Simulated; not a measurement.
Theory: DFT PBE, scalar-relativistic, plane waves, PAW. All cells share a 420 eV cutoff and Γ-centred k meshes spaced at most about 0.3 Å⁻¹ (about 0.25 or finer for metals, 2π included). No spin polarisation.

All energies are static (0 K, no zero-point motion).

Problem. Order these relaxed structures of Al3Si2B by energy, lowest first, with the energy over the lowest of them.
1.

```
Al Si B
1.0
     4.38200    0.00000    0.00000
    -2.19100    3.79492    0.00000
     0.00000    0.00000    5.22588
Al Si B
3 2 1
Direct
  0.33333 0.66667 0.40987
  0.66667 0.33333 0.59013
  0.00000 0.00000 0.00000
  0.33333 0.66667 0.91669
  0.66667 0.33333 0.08331
  0.00000 0.00000 0.50000
```

2.

```
Al Si B
1.0
     0.00000    4.61368    5.16577
     2.37111    0.00000    5.16577
     2.37111    4.61368    0.00000
Al Si B
3 2 1
Cartesian
  2.3711 4.6137 2.1009
  2.3711 4.6137 8.2306
  2.3711 4.6137 5.1658
  2.3711 7.2726 5.1658
  2.3711 1.9548 5.1658
  0.0000 0.0000 0.0000
```

3.

```
Al Si B
1.0
     4.59270    0.00000    0.00000
    -2.29635    3.97740    0.00000
     0.00000    0.00000    5.11079
Al Si B
3 2 1
Direct
  0.33333 0.66667 0.50000
  0.66667 0.33333 0.50000
  0.00000 0.00000 0.50000
  0.33333 0.66667 0.00000
  0.66667 0.33333 0.00000
  0.00000 0.00000 0.00000
```

Solution. 2 (0 meV/atom), 1 (69 meV/atom), 3 (219 meV/atom). Forms: cell 2 Fmmm; cell 1 P-3m1; cell 3 P6/mmm. Counting B or Si atoms around Al (for each partner element, those within 1.25 times its shortest distance or 1.15 times the sum of covalent radii, where it is the nearest in units of that sum or under 1.3; a plus sign parts groups by distance over the sum of covalent radii; the shortest distance is added where it exceeds 1.18 times the sum of covalent radii; a slash parts the counts of unlike sites): cell 2 has Al 1+2/4+4; cell 1 has Al 6+2/8; cell 3 has Al 2/2 from 2.6 Å. Cell 2 holds Si–Si chains (shortest 2.47 Å) (bonds between like non-metal atoms; other contacts aren't counted). All come from invented guesses. The lowest form computed isn't among them: it has space group R-3m (No. 166), 15.1 Å³/atom and lies 31 meV/atom below the best shown. Even the lowest of the cells shown lies +0.44 eV/atom against the elements.

Cells relaxed within their symmetry can be saddle points. Some structure types and database cells were kept out of the candidates from the start, so a known form may be missing.
